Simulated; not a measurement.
Method: DFT PBE, scalar-relativistic, plane waves, PAW. Settings: cutoff 420 eV, Γ-centred meshes spaced at most about 0.3 Å⁻¹, and about 0.25 Å⁻¹ or finer for metals (2π included), Gaussian smearing. No spin polarisation.

These are static total energies at zero pressure.

Two relaxed structures of Si₄BN₃:

1. Space group P3m1 (No. 156), trigonal, a = 2.741 Å, c = 16.559 Å. Si on its first site has 3 N at 1.71 Å and 1 Si at 2.43 Å; around Si on its second site lie 1 Si at 2.43 Å and 9 Si at 2.74 Å; Si on its third site is surrounded by 3 N at 1.71 Å and 1 Si at 2.43 Å; B is surrounded by 3 N at 1.58 Å; around N on its first site lie 3 B at 1.58 Å; 3 more sites not described.

2. Space group P3m1 (No. 156), trigonal, a = 2.938 Å, c = 12.975 Å. Around Si on its first site lie 3 N at 1.78 Å and 1 Si at 2.38 Å; around Si on its second site lie 3 N at 1.78 Å and 1 Si at 2.37 Å; Si on its third site has 3 N at 1.89 Å and 1 Si at 2.38 Å; B is surrounded by 1 N at 1.55 Å and 3 Si at 1.97 Å; N on its first site is surrounded by 3 Si at 1.78 Å; 3 more sites not described.

**Question.** Which is lower in energy, and by how much?

**Answer.** Cell 1 is lower, by 47 meV/atom. Cell 1 has space group P3m1 (No. 156), 13.5 Å³/atom and no gap on its mesh; cell 2 has space group P3m1 (No. 156), 12.1 Å³/atom and no gap. The shortest distance is 1.58 Å (B–N) in cell 1 and 1.55 Å (B–N) in cell 2. Cell 1 and cell 2 both hold Si–Si pairs. Both come from invented guesses.

No dispersion correction is applied, so the spacing and binding between layers, chains or molecules are poorly described (P3m1 at 13.5 Å³/atom, P3m1 at 12.1 Å³/atom), and this can change margins and order among such cells. Cells relaxed within their symmetry can be saddle points.
